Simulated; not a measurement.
# EuO (NiAs type): a single-point run

Wanted: a converged single-point run for EuO (NiAs type), and a check of what comes out. The structure is shown as the input types it.

Method: DFT PBE+U, scalar-relativistic, plane waves, PAW.

4 further runs of the same task are left out: 4 that didn't finish. Runs told in other sessions of the task aren't counted.

## Step 1: Starting point

The structure is hexagonal, space group P6_3/mmc (No. 194). The conventional cell has a = 3.585 Å, b = 3.585 Å, c = 6.321 Å, α = 90.00°, β = 90.00°, γ = 120.00°. Around Eu (site symmetry -3m) lie 6 O at 2.60 Å. O (site symmetry -6m2) has 6 Eu at 2.60 Å in its first shell of neighbours.

Coordinates:

```cif
data_structure
_symmetry_space_group_name_H-M 'P6_3/mmc'
_symmetry_Int_Tables_number 194
_cell_length_a 3.5850
_cell_length_b 3.5850
_cell_length_c 6.3210
_cell_angle_alpha 90.000
_cell_angle_beta 90.000
_cell_angle_gamma 120.000
_cell_volume 70.35
loop_
_atom_site_label
_atom_site_type_symbol
_atom_site_symmetry_multiplicity
_atom_site_Wyckoff_symbol
_atom_site_fract_x
_atom_site_fract_y
_atom_site_fract_z
_atom_site_occupancy
Eu1 Eu 2 a 0.00000 0.00000 0.00000 1
O1 O 2 c 0.33333 0.66667 0.25000 1
```

## Step 2: Input and run

input.yaml reads:

```yaml
crystal:
  lattice:
    - [3.584961118765, 0.0, 0.0]
    - [-1.792480559383, 3.10466740043, 0.0]
    - [0.0, 0.0, 6.3210153364]
  atoms:
    - { symbol: Eu, position: [0.0, 0.0, 0.0], spin: 7.0 }
    - { symbol: Eu, position: [0.0, 0.0, 0.5], spin: 7.0 }
    - { symbol: O, position: [0.3333333333333, 0.6666666666667, 0.25] }
    - { symbol: O, position: [0.6666666666667, 0.3333333333333, 0.75] }
basis:
  ecutwfc: 420
  ecutrho_ratio: 4
kpoints:
  mp_grid: { grid: [1, 1, 1] }
hamiltonian:
  xc: pbe
  hubbard: { sites: [{ species: Eu, l: f, u_eff: 6.0 }] }
scf:
  occupations: { method: gaussian, width: 0.05 }
  max_iter: 100
output:
  forces: true
  stress: true
magnetization:
  spin_polarized: true
```

Started as:

```console
dft run input.yaml --threads 2 --pin off --max-ram 2662MiB --backend cpu --events-out ev --progress --plain --runs-dir out
```

Q: Will this input give a usable result? If not, why, and what should change?

The run converged and reported no error, with warnings (stability check not made, symmetry narrowed by open shell). Its log warns: «crystal.symmetry: left for the order of Eu's open 4f shell — unitary ops 24 → 1 (the run's iterations solve that shell at the Γ point alone ...»

Look at the input: kpoints.mp_grid.grid is [1, 1, 1]. One k-point can't sample the Brillouin zone of so small a cell.

The test: set kpoints.mp_grid.grid to [10, 10, 6].

Timing: of two timed runs behind this (inputs of 4 atoms), the shorter needed 4.6 s of wall time and the longer 39 s, on 2 threads of Arm Neoverse V2. The hosts were shared, so the times are rough. The program was a development build.
